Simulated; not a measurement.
Relaxing lanthanum (A15)

Level of theory: DFT, PBEsol, plane waves (420 eV) with PAW, scalar-relativistic. (PAW data from PBE, frozen cores regenerated.)

k-point mesh 4×4×4, Fermi-Dirac smearing 0.1 eV, no spin polarisation. Cell and atoms relax.

Starting structure:

```
CELL_PARAMETERS angstrom
6.68930 0.00000 0.00000
0.00000 6.68930 0.00000
0.00000 0.00000 6.68930
ATOMIC_POSITIONS crystal
La 0.00000 0.00000 0.00000
La 0.50000 0.50000 0.50000
La 0.25000 0.00000 0.50000
La 0.75000 0.00000 0.50000
La 0.50000 0.25000 0.00000
La 0.50000 0.75000 0.00000
La 0.00000 0.50000 0.25000
La 0.00000 0.50000 0.75000
```

Q: What cell does the relaxation end in?

A: Pm-3n with a = 6.463 Å; 33.75 Å³ per atom against 37.42 at the start (-9.8 %).

Q: How much energy does the relaxation gain?

A: 29.9 meV per atom.

Run time: the PBEsol relaxation behind this (8 atoms in its input) took 18 s on 4 threads of Arm Neoverse V1, with a peak memory of 0.88 GiB. The host was shared with other jobs. The program was a development build.
